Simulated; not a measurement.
Level of theory: DFT PBE, scalar-relativistic, plane waves, PAW. All cells share a 420 eV cutoff and Γ-centred k meshes spaced about 0.3 Å⁻¹ or finer (0.25 for metals, 2π included). No spin polarisation.

Structures of B3As4, relaxed with PBE:

#1.

Space group P3m1 (No. 156). a = 5.227 Å, b = 5.227 Å, c = 5.551 Å, α = 90.00°, β = 90.00°, γ = 120.00°
```csv
atom,site,symmetry,x,y,z
B,3d,.m.,0.2166,0.7834,0.7451
As,3d,.m.,0.4999,0.5001,0.4361
As,1a,3m.,0.0000,0.0000,0.9178
```

#2.

Space group R-3m:H (No. 166). a = 3.361 Å, b = 3.361 Å, c = 34.967 Å, α = 90.00°, β = 90.00°, γ = 120.00°
| atom | site | symmetry | x | y | z |
| --- | --- | --- | --- | --- | --- |
| B | 3a | -3m | 0.0000 | 0.0000 | 0.0000 |
| B | 6c | 3m | 0.6667 | 0.3333 | 0.8938 |
| As | 6c | 3m | 0.0000 | 0.0000 | 0.8824 |
| As | 6c | 3m | 0.0000 | 0.0000 | 0.7002 |

With PBE the energies per atom relative to #1 are: #2 +33 meV.

**Question.** What do the differences become with r2SCAN (500 eV) at these PBE geometries?

**Answer.** The order stays #1 < #2.

| cell | group | coarse PBE screen (meV/atom, to 10) | PBE, fine mesh (meV/atom) | r2SCAN at the PBE cell (meV/atom) | r2SCAN pressure (GPa) | gap PBE (eV) | gap r2SCAN (eV) |
| --- | --- | --- | --- | --- | --- | --- | --- |
| #1 | P3m1 | 0 | 0 | 0 | -1.8 | 0.00 | 0.00 |
| #2 | R-3m | -10 | 33 | 23 | -1.3 | 0.00 | 0.00 |

Energies count from #1, gaps are read on the mesh, and pressure is positive in compression.

Even the lowest cell shown lies +0.48 eV/atom against the elements' standard structures at this level. Weakly bound directions are ill-defined at this level, which has no dispersion term (P3m1, R-3m), and this can change margins and order among such cells. In P3m1, R-3m an odd number of electrons in the primitive cell allows no gap without spin; a larger cell or a magnetic state could open one. Cells relaxed within their symmetry can be saddle points.

Wall-clock times with 7 atoms in the input, where recorded: r2SCAN single point (2 runs), 20 to 80 s each; PBE cell relaxation (2 runs), 56 s to 4.4 min each. They ran on one thread of Intel Xeon Platinum 8375C (Ice Lake). Launch command: `dft run input.yaml --threads 1 --pin off --max-ram 2560MiB --backend cpu --events-out ev --progress --plain --runs-dir out`. This isn't a like-for-like benchmark. The hosts were shared, and the program was a development build.
